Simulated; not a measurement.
The calculation used an electronic-structure code, DFT PBE, scalar-relativistic, plane waves, PAW. Cutoff 420 eV, Γ-centred meshes of about 0.25 Å⁻¹ or finer for metals and 0.3 Å⁻¹ for insulators (2π included), Gaussian smearing. No spin polarisation.

Relaxed structures of Sn₂GeN₂, with energies over the first row. Coordination counts N atoms around Ge and Sn (those within 1.25 times the shortest such distance or 1.15 times the sum of covalent radii, 1.27 where that leaves under three; a plus sign parts nearer from farther groups; the shortest distance is added where it exceeds 1.18 times the sum of covalent radii; a slash parts the counts of unlike sites).

```csv
#,form,sites,V (Å³/atom),coordination,ΔE (meV/atom)
1,Cmmm,"Sn 4k, 4j; Ge 4i; N 4l, 4l",25.9,"Sn 2+2 from 3.2 Å/4 from 3.3 Å, Ge 2+2 from 3.1 Å",0
2,P31m,"Sn 3c, 1a; Ge 2b; N 1a, 2b, 1a",20.8,"Sn 1/3, Ge 1",71
3,P-3m1,Sn 2d; Ge 1a; N 2d,17.6,"Sn 3, Ge 6 from 2.5 Å",96
```

A further structure, relaxed alike:

```yaml
crystal:
  lattice:
    - [3.14695, 0.00000, 0.00000]
    - [-1.57347, 2.72534, 0.00000]
    - [0.00000, 0.00000, 9.85066]
  atoms:
    - { symbol: Sn, position: [0.33333, 0.66667, 0.31640] }
    - { symbol: Sn, position: [0.66667, 0.33333, 0.68360] }
    - { symbol: Ge, position: [0.00000, 0.00000, 0.00000] }
    - { symbol: N, position: [0.33333, 0.66667, 0.10242] }
    - { symbol: N, position: [0.66667, 0.33333, 0.89758] }
```

Task: Place it among the others.

Result: It is the lowest, 182 meV/atom below row 1, with space group P-3m1 (No. 164) and 16.9 Å³/atom. The shortest distance is 2.08 Å (Ge–N) in this cell and 1.12 Å (N–N) in row 1. Row 1 holds N–N pairs as short as in free N₂ molecules (shortest 1.12 Å); in this cell the shortest N–N distance is 2.72 Å. Sn is surrounded by 1 N at 2.11 Å; Ge has 6 N at 2.08 Å; around N lie 3 Ge at 2.08 Å and 1 Sn at 2.11 Å.

Even the lowest cell shown lies +0.25 eV/atom against the elements' standard structures at this level. For metals, differences of a few meV/atom aren't resolved. No dispersion correction is applied, so the spacing and binding between layers, chains or molecules are poorly described (P-3m1 at 16.9 Å³/atom, P31m, P-3m1 at 17.6 Å³/atom), and this can change margins and order among such cells. With atoms moved at random, the further cell ended within 5 meV/atom of its own energy, in a cell of lower symmetry. Other cells relaxed within their symmetry can be saddle points. Some candidate types were left out of the draw beforehand, so a known form may be missing.

Wall times, where recorded: PBE cell relaxation (4 runs, 5 to 10 atoms), 67 s to 9.1 min each on one thread; PBE phonon run, 8.7 min on 3 threads. They ran on Intel Xeon Platinum 8259CL (Skylake/Cascade Lake). Launch command of the longest: `dft run input.yaml --threads 1 --pin off --max-ram 2560MiB --backend cpu --events-out ev --progress --plain --runs-dir out`. Each time covers all that its run computed. The hosts were shared with other jobs. The program was a development build.
